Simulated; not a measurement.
**Ag3AuS2 — 197Au nuclear quadrupole resonance**

Cell: a COD entry, its atoms then relaxed with PBE in this cell.

Space group P4_132 (No. 213); a = 9.7200 Å.

| site | Wyckoff | site symmetry | x | y | z |
| --- | --- | --- | --- | --- | --- |
| Ag | 24e | 1 | 0.3832 | 0.0007 | 0.2512 |
| S25 | 8c | .3. | 0.2672 | 0.2672 | 0.2672 |
| S33 | 8c | .3. | 0.9860 | 0.9860 | 0.9860 |
| Au | 8c | .3. | 0.1267 | 0.1267 | 0.1267 |

One atom of each set is listed.

All values are calculated (DFT, r2SCAN, plane waves and PAW, scalar-relativistic, 500 eV cutoff, Γ-centred 4×4×4 k-points, Fermi–Dirac smearing 0.05 eV), not measured.

197Au: I = 3/2, Q = 547.0 mb (year-2017 value). Static lattice, zero field.

(1) Predict the zero-field 197Au lines of each site.

## Answers

(1) For I = 3/2 there is one line, ν = (|C_Q|/2)(1 + η²/3)^½.

```json
{"site": "Au", "atoms": "8", "V_zz (10²¹ V/m²)": "-42.0", "C_Q (MHz)": "-556", "η": "0.00", "line frequencies (MHz)": "277.8"}
```

An axis of threefold or higher order runs through Au, so V_zz lies along it and η is zero.

Spin–orbit coupling is left out, which by the program's warning shifts gradients at and beside heavy atoms such as Au by some per cent, and by up to a factor of two. With these PAW files V_zz is typically within 2 to 3 % of all-electron values, but misses above 10 % occur on Au.

Timing: the run behind this (48 atoms in its input) took 6 min of wall time on 4 threads of Intel Xeon at 2.7 GHz, with a peak memory of 5.6 GiB. Command: `dft run input.yaml --threads 4 --pin off --max-ram 8192MiB --backend cpu --events-out ev --progress --plain --runs-dir out`. The host was shared, and the program was a development build.
